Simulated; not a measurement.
## Kick test of a cell of PbSe

The structure comes from a generated guess, relaxed at this level; another structure or a mixture of phases may lie lower.

The calculation used DFT PBE, scalar-relativistic, plane waves, PAW. Cutoff 420 eV; k points 12×12×1 on the computed 2-atom cell (Γ-centred); Gaussian smearing, width 0.02 eV; no spin polarisation.

The cell below (2 atoms, layer group p3m1 (No. 69)) is relaxed within its symmetry. This is a two-dimensional sheet: the third axis spans vacuum and isn't periodic.

```yaml
crystal:
  periodic: [true, true, false]
  lattice:
    - [4.08745, 0.00000, 0.00000]
    - [-2.04372, 3.53984, 0.00000]
    - [0.00000, 0.00000, 26.41022]
  atoms:
    - { symbol: Pb, position: [0.00000, 0.00000, 0.27365] }
    - { symbol: Se, position: [0.66667, 0.33333, 0.33218] }
```

For the test a repeat of it with 8 atoms (edges 8.17, 8.17 Å) was strained at random (σ = 1.5 % a component), the atoms were moved at random (σ = 0.10 Å), and all was relaxed again on a coarse 3×3×1 mesh (in the run’s order of axes) with 0.10 eV smearing, with no symmetry imposed.

These runs have no spin–orbit coupling, which can matter for Pb.

Q: Is the structure stable against such a distortion?

A: It returns, within 1 meV/atom of the unmoved cell on that mesh and with the same symmetry when read at 0.1 Å (P1 at 0.01 Å, so small strains and shifts remain). So it is stable against the distortions that fit this cell and that this random move excites. Modes that don't fit the cell aren't tested.

Wall times, where recorded: PBE single point (8 atoms), 21 s; PBE cell relaxation (2 runs, 2 to 8 atoms), 42 s to 3.4 min each. They ran on one thread of Intel Xeon Platinum 8488C (Sapphire Rapids). Launch command: `dft run input.yaml --threads 1 --pin off --max-ram 2048MiB --backend cpu --events-out ev --progress --plain --runs-dir out`. This isn't a like-for-like benchmark. The hosts were shared, and the program was a development build.
